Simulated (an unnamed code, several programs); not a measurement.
BeSnSb2 as one 4-atom ordering (P3m1) on the wurtzite lattice, relaxed with PBE in the unnamed code (plane waves, PAW): the symmetry is P3m1 (No. 156, trigonal); conventional cell a = 4.301 Å, c = 7.199 Å, 28.84 Å³ an atom. Around Be lie 4 Sb at 2.52–2.56 Å; around Sn lie 4 Sb at 2.83–2.85 Å; around Sb lie 1 Be at 2.56 Å and 3 Sn at 2.85 Å; around Sb lie 3 Be at 2.52 Å and 1 Sn at 2.83 Å. The cell was then scaled with its shape and fractional coordinates held, which makes it stiffer than a relaxed compression. Values at 0 K without nuclear motion; spin polarisation is off, and the phase may be a hypothetical one.

| V (Å³/atom) | E (meV/atom) |
| --- | --- |
| 27.108 | 17.29 |
| 27.974 | 4.05 |
| 28.839 | 0.00 |
| 30.569 | 14.14 |

Task: Pass a cubic E = c₀ + c₁u + c₂u² + c₃u³, with u = V − 28.622 Å³, through these points.

Result: c₀ = 0.23, c₁ = -2.215, c₂ = 5.468, c₃ = -0.3391 (meV and Å³).

Task: Where is the minimum, and what bulk modulus follows?

Result: dE/du = 0 at u = +0.206, so V₀ = 28.83 Å³. B = V₀ d²E/dV² = 28.83 × (2c₂ + 6c₃u) = 28.83 × 10.516 = 303 meV/Å³, and 1 meV/Å³ is 0.16022 GPa: 49 GPa. A third-order Birch-Murnaghan fit to all five points gives 28.83 Å³ and 48 GPa.

Task: Predict the energy and the pressure at the withheld volume, 29.704 Å³.

Result: With u = +1.082: E ≈ 3.81 meV and P = −dE/dV ≈ -1.35 GPa. The run gives 3.75 meV and, from its stress, -1.34 GPa.

Run times: 5 of the runs behind this (PBE single point; inputs of 4 atoms) needed 3.6 to 4.4 s of wall time each (median 4 s), on 2 threads of Arm Neoverse V1. Launch command: `dft run input.yaml --threads 2 --pin off --max-ram 2764MiB --backend cpu --events-out ev --progress --plain --runs-dir out`. The hosts were shared, so the times are rough. The unnamed code was a development build.
